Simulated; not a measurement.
Method: DFT PBE, scalar-relativistic, plane waves, PAW. Cutoff 420 eV, Γ-centred meshes of about 0.25 Å⁻¹ or finer for metals and 0.3 Å⁻¹ for insulators (2π included), Gaussian smearing. No spin polarisation.

Relaxed structures of SnBr₃, with energies over the first row. Coordination counts Br atoms around Sn (those within 1.25 times the shortest such distance or 1.15 times the sum of covalent radii, 1.27 where that leaves under three).

| # | form | sites | V (Å³/atom) | coordination | ΔE (meV/atom) |
| --- | --- | --- | --- | --- | --- |
| 1 | P-31m | Sn 2e; Br 6k | 52.6 | Sn 3 | 0 |
| 2 | R-3 | Sn 3b, 3a; Br 18f | 34.7 | Sn 6 | 9 |
| 3 | P6_3/mcm | Sn 2b; Br 6g | 41.2 | Sn 6 | 37 |
| 4 | ReO3 type, Pm-3m | Sn 1b; Br 3c | 42.6 | Sn 6 | 91 |

A further structure, relaxed alike:

```cif
data_structure
_symmetry_space_group_name_H-M 'P 1'
_symmetry_Int_Tables_number 1
_cell_length_a 8.1208
_cell_length_b 8.1208
_cell_length_c 8.1208
_cell_angle_alpha 53.736
_cell_angle_beta 53.736
_cell_angle_gamma 53.736
_cell_volume 323.23
loop_
_atom_site_label
_atom_site_type_symbol
_atom_site_fract_x
_atom_site_fract_y
_atom_site_fract_z
_atom_site_occupancy
Sn1 Sn 0.16670 0.16670 0.16670 1
Sn2 Sn 0.83942 0.83942 0.83942 1
Br1 Br 0.27143 0.51672 0.92941 1
Br2 Br 0.92941 0.27143 0.51672 1
Br3 Br 0.51672 0.92941 0.27143 1
Br4 Br 0.04576 0.82029 0.40198 1
Br5 Br 0.82029 0.40198 0.04576 1
Br6 Br 0.40198 0.04576 0.82029 1
```

Problem. Where does it fall in the ranking, and at what energy?

Solution. It is the lowest, 45 meV/atom below row 1, with space group R3 (No. 146) and 40.4 Å³/atom. Counting Br atoms around Sn, this cell has Sn 6 and row 1 has Sn 3. Sn on its first site has 6 Br at 2.64–2.69 Å; around Sn on its second site lie 6 Br at 2.96–3.10 Å; Br on its first site is surrounded by 1 Sn at 2.64 Å and 1 Sn at 3.10 Å; Br on its second site is surrounded by 1 Sn at 2.69 Å and 1 Sn at 2.96 Å.

For metals, differences of a few meV/atom aren't resolved. No dispersion correction is applied, so the spacing and binding between layers, chains or molecules are poorly described (R3, P-31m, P6_3/mcm), and this can change margins and order among such cells. In Pm-3m an odd number of electrons in the primitive cell allows no gap without spin; a larger cell or a magnetic state could open one. With atoms moved at random, row 1, row 2 and the further cell came back. Row 3 and row 4 had no clear such test and can be saddle points. Some candidate types were left out of the draw beforehand, so a known form may be missing.

Wall-clock times, where recorded: PBE cell relaxation (5 runs, 4 to 8 atoms), 1.7 to 15 min each on one thread; PBE phonon run, 37 min on 3 threads. They ran on Intel Xeon at 2.5 GHz (Skylake/Cascade Lake). Launch command of the longest: `dft run input.yaml --threads 3 --pin off --max-ram 7680MiB --backend cpu --events-out ev --progress --plain --runs-dir out`. The times give a sense of scale, and aren't a controlled comparison. The hosts were shared with other jobs. The program was a development build.
